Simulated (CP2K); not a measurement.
## NbW: equation of state with PBEsol

The system is NbW.

```
Nb W
1.0
     3.78916    0.00000    0.00000
     1.89458    3.28151    0.00000
     1.89458    1.09384    3.09384
Nb W
1 1
Cartesian
  0.0000 0.0000 0.0000
  3.7892 2.1877 1.5469
```

The cell was built by a generator and needn't be a form met in nature.

| Property | Result |
| --- | --- |
| Program | CP2K 2026.2 |
| Task | equation of state |
| Functional | PBEsol |
| Potentials or basis | POTENTIAL_UZH Nb GTH-PBE-q13, W GTH-PBE-q14; TZVP-MOLOPT-PBE-GTH basis |
| Density cutoff | 6123 eV |
| k mesh | 9 × 9 × 9 |
| Occupations | fermi-dirac, width 0.1 eV |
| Spin | no spin polarisation |

```
Equilibrium volume                      : 18.70 Å³/atom
Bulk modulus                            : 182 GPa
Pressure derivative of the bulk modulus : 4.1
```

Energy against volume, from the lowest point:
| volume (Å³/atom) | energy (meV/atom) |
| --- | --- |
| 18.081 | 11.71 |
| 18.465 | 1.06 |
| 18.850 | 0.00 |
| 19.235 | 7.57 |
| 19.619 | 22.94 |
| 20.004 | 45.32 |
| 20.389 | 74.03 |

All runs of the series together: 13 min on 1 thread of Arm Neoverse V2, with other jobs on the host.

Caveat: the potentials were made for another functional, which shifts forces and pressure; the basis of atomic orbitals isn't converged, which shifts pressures, moduli and gaps. Spin-orbit coupling is left out, which matters for the levels of W.
